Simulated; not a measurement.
A 5-atom cell of Bi2SO2 built on the oxychalcogenide structure (relaxed group I4/mmm), relaxed with r2SCAN+rVV10. It is tetragonal, I4/mmm (No. 139); conventional cell a = 3.825 Å, c = 11.947 Å, 17.48 Å³ an atom. Around Bi lie 4 O at 2.30 Å and 4 S at 3.20 Å; around S lie 8 Bi at 3.20 Å; around O lie 4 Bi at 2.30 Å.

```
Bi S O
1.0
    -1.91229    1.91229    5.97371
     1.91229   -1.91229    5.97371
     1.91229    1.91229   -5.97371
Bi S O
2 1 2
Direct
  0.35667 0.35667 0.00000
  0.64333 0.64333 0.00000
  0.00000 0.00000 0.00000
  0.25000 0.75000 0.50000
  0.75000 0.25000 0.50000
```

3 runs of the program on this cell differ in the functional (and in the settings that go with it). Levels are in eV from each run's valence top; v1 is the last filled band, c1 the first empty one.

Run A, mean stress +1.3 GPa (compression positive):
```
point     v2     v1    c1    c2
    Γ  -0.97  -0.79  1.20  5.10
    X  -1.74  -0.84  1.68  4.14
    P  -1.74  -0.94  2.71  2.71
    N  -0.14  -0.01  3.31  4.31
```

Run B, mean stress -0.3 GPa (compression positive):
```
point     v2     v1    c1    c2
    Γ  -1.09  -0.85  2.17  6.37
    X  -2.09  -0.94  2.70  5.30
    P  -2.16  -1.06  3.79  3.79
    N  -0.18  -0.01  4.33  5.48
```

Run C, mean stress -0.3 GPa (compression positive):
```
point     v2     v1    c1    c2
    Γ  -1.07  -0.82  1.54  5.66
    X  -2.06  -0.92  2.05  4.61
    P  -2.10  -1.04  3.12  3.12
    N  -0.17  -0.01  3.67  4.80
```

Question: Match the runs to r2SCAN, HSE06, PBE0.

Answer: A is r2SCAN, B is PBE0, C is HSE06. In order of the gap: r2SCAN 1.20, HSE06 1.54, PBE0 2.17 eV.

The calculation is spin-unpolarised, and the structure need not be a phase that has been made.

Spin-orbit coupling is left out; in compounds of Pb, Bi, Tl or Hg it can lower a gap by up to about 1 eV, split its edges or invert the bands.

The program warns that its thresholds are loose for a hybrid's stress.

Run times: 6 timed runs behind this (inputs of 5 atoms) took 6.7 to 80 s of wall time each (median 45 s), on 2 threads of AMD EPYC 7R13 (Zen 3), plus one NVIDIA H100 GPU for 2 of the runs. Of these: PBE band structure, 6.7 s on 2 threads; r2SCAN single point, 14 s on 2 threads; r2SCAN+rVV10 relaxation, 59 s on 2 threads; PBE0 single point, 77 s on one NVIDIA H100 GPU, with 2 threads; HSE06 single point, 80 s on one NVIDIA H100 GPU, with 2 threads. This isn't a like-for-like benchmark. The hosts were shared, and the program was a development build.
